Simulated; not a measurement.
**Band structure of RuN**

```yaml
crystal:
  lattice:
    - [0.00000, 2.27358, 2.27358]
    - [2.27358, 0.00000, 2.27358]
    - [2.27358, 2.27358, 0.00000]
  atoms:
    - { symbol: Ru, position: [0.00000, 0.00000, 0.00000] }
    - { symbol: N, position: [0.25000, 0.25000, 0.25000] }
```

Atom numbers follow the list: Ru1, N2.

The cell was built from the zincblende type and relaxed in the same program, and has space group F-43m; it needn't be a known or the stable phase.

Spin polarisation is left out, and whether a magnetic state lies lower isn't shown here.

Method: DFT, PBE, all-electron LAPW, scalar-relativistic.

Sampling and basis: a Γ-centred 14×14×14 k mesh, Fermi–Dirac smearing of 0.08 eV, basis error target 1 meV/atom, no spin polarisation.

Points in fractions of the reciprocal vectors of this cell: Γ (0, 0, 0), X (-0.5, -0.5, 0), U (-0.375, -0.375, 0.25), K (-0.375, 0, 0.375), L (0, 0, 0.5), W (-0.5, -0.25, 0.25). The path joins them by straight lines in the order Γ–X–U–K–Γ–L–W–X; legs that retrace an earlier one aren't tabulated. Energies are in eV from the Fermi level.

Problem. List the levels at U between -5 and 3.5 eV.

Solution. -4.78, -3.18, -1.28, -0.22, 1.50, 1.82.

Problem. List the levels at K between -5 and 3.5 eV.

Solution. -4.78, -3.18, -1.28, -0.22, 1.50, 1.82.

Problem. List the levels at X between -5 and 3.5 eV.

Solution. -4.70 (×2), -2.72, -0.64, 0.28, 0.70 (×2).

Problem. What is the band gap?

Solution. none: with an odd electron count and no spin polarisation the bands can't all be full, a metal in this set-up (spin order or a larger cell could open a gap).

Time and hardware: the run behind this (2 atoms in its input) took 50 s (wall time) on one thread of Arm Neoverse V1, with a peak memory of 0.41 GiB. Launch command: `dft run input.yaml --threads 1 --pin off --max-ram 2048MiB --backend cpu --events-out ev --progress --plain --runs-dir out`. The host was shared, and the program was a development build.
